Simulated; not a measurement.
## Ta₄Ge₃ under compression: one row to predict

It was reached by relaxing an invented guess, and it needn't be the stable form of this composition.

Theory: DFT PBE, scalar-relativistic, plane waves, PAW. Settings of the last relaxation (14-atom cell): 420 eV, 6×6×6 k points, Gaussian smearing of 0.10 eV, no spin polarisation.

```cif
data_structure
_symmetry_space_group_name_H-M 'I-43d'
_symmetry_Int_Tables_number 220
_cell_length_a 7.8488
_cell_length_b 7.8488
_cell_length_c 7.8488
_cell_angle_alpha 90.000
_cell_angle_beta 90.000
_cell_angle_gamma 90.000
_cell_volume 483.52
loop_
_atom_site_label
_atom_site_type_symbol
_atom_site_symmetry_multiplicity
_atom_site_Wyckoff_symbol
_atom_site_fract_x
_atom_site_fract_y
_atom_site_fract_z
_atom_site_occupancy
Ta1 Ta 16 c 0.82974 0.17026 0.67026 1
Ge1 Ge 12 a 0.75000 0.12500 0.00000 1
```

The cell was set to several volumes, with shape and atoms relaxed at each where symmetry leaves them free. Pressure is positive in compression, and energies count from the lowest row. No row has a gap on its mesh.

| row | V (Å³/atom) | P (GPa) | ΔE (meV/atom) |
| --- | --- | --- | --- |
| 1 | 15.196 | 29.22 | 168.3 |
| 2 | 15.714 | 20.03 | 89.1 |
| 3 | 16.232 | ? | ? |
| 4 | 16.750 | 5.61 | 8.8 |
| 5 | 17.268 | -0.01 | 0.0 |
| 6 | 17.787 | -4.76 | 7.9 |
| 7 | 18.305 | -8.78 | 30.0 |
| 8 | 18.995 | -13.16 | 77.7 |

Question: Find B = −V·ΔP/ΔV from rows 4 and 6 and from rows 1 and 2, and from the two its slope B′ and its value B0 at zero pressure.

Answer: Rows 4 and 6 give −(16.750 + 17.787)/2 × (-4.76 − (5.61))/(17.787 − 16.750) = 172.7 GPa at a mean pressure of 0.43 GPa. Rows 1 and 2 give −(15.196 + 15.714)/2 × (20.03 − (29.22))/(15.714 − 15.196) = 274.2 GPa at a mean pressure of 24.62 GPa. So B′ = (274.2 − 172.7)/(24.62 − (0.43)) = 4.20 and B0 = 172.7 − 4.20 × (0.43) = 170.9 GPa. A third-order Birch–Murnaghan fit to all the energies gives B0 = 171.6 GPa and B′ = 4.5.

Question: Estimate the pressure and energy of row 3.

Answer: From row 5, V0 = 17.268 × (1 + (-0.01)/170.9) = 17.267 Å³/atom. Murnaghan's form P = (B0/B′)·[(V0/V)^B′ − 1] gives (170.9/4.20) × [(17.267/16.232)^4.20 − 1] = 12.06 GPa; the computed pressure is 12.23 GPa, so the estimate is off by -0.17 GPa. The work of compression from row 4, with the mean of the two pressures, gives ΔE = 8.8 + (12.06 + 5.61)/2 × (16.750 − 16.232)/160.2 × 1000 = 37.4 meV/atom (1 eV/Å³ = 160.2 GPa); the computed value is 37.3 meV/atom.

Spin–orbit coupling, which can matter for Ta, is left out. All volumes keep the k mesh of the relaxed cell. A later test with randomly moved atoms came back to the same energy, though modes that don't fit the test's cell weren't probed.

Wall times with 14 atoms in the input, where recorded: PBE relaxation (7 runs), 1.7 to 2.8 min each; PBE cell relaxation (2 runs), 45 s to 3.5 min each. They ran on one thread of Intel Xeon at 2.7 GHz. Launch command: `dft run input.yaml --threads 1 --pin off --max-ram 2560MiB --backend cpu --events-out ev --progress --plain --runs-dir out`. This isn't a like-for-like benchmark. The hosts were shared, and the program was a development build.
